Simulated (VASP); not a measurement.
## Al: single point with PBE

Al:

```
CELL_PARAMETERS angstrom
0.00000 3.02335 3.02335
3.02335 0.00000 3.02335
3.02335 3.02335 0.00000
ATOMIC_POSITIONS crystal
Al 0.00000 0.00000 0.00000
Al 0.25000 0.25000 0.25000
```

This isn't the form of Al at room conditions, which is fcc.

```json
{"Program": "VASP 6.6.1", "Task": "single point", "Functional": "PBE", "Potentials or basis": "VASP PAW PBE potentials, release 64 (Al)", "Cutoff": "520 eV", "k mesh": "9 × 9 × 9", "Occupations": "fermi-dirac, width 0.08 eV", "Spin": "no spin polarisation"}
```

```json
{
  "Pressure": "0.0 GPa",
  "Band gap on the k mesh": "none (metal or under the smearing width)"
}
```

Levels at points of the mesh, in eV from the Fermi level:
| k point | band 1 | band 2 | band 3 | band 4 | band 5 | band 6 | band 7 | band 8 |
| --- | --- | --- | --- | --- | --- | --- | --- | --- |
| (0.00, 0.00, 0.00) | -7.86 | 2.09 | 2.09 | 2.09 | 3.94 | 3.94 | 3.94 | 5.16 |

Wall time 8.4 s on 1 thread of Intel(R) Xeon(R) Platinum 8375C CPU @ 2.90GHz (Ice Lake) (shared host), peak memory 0.17 GiB.
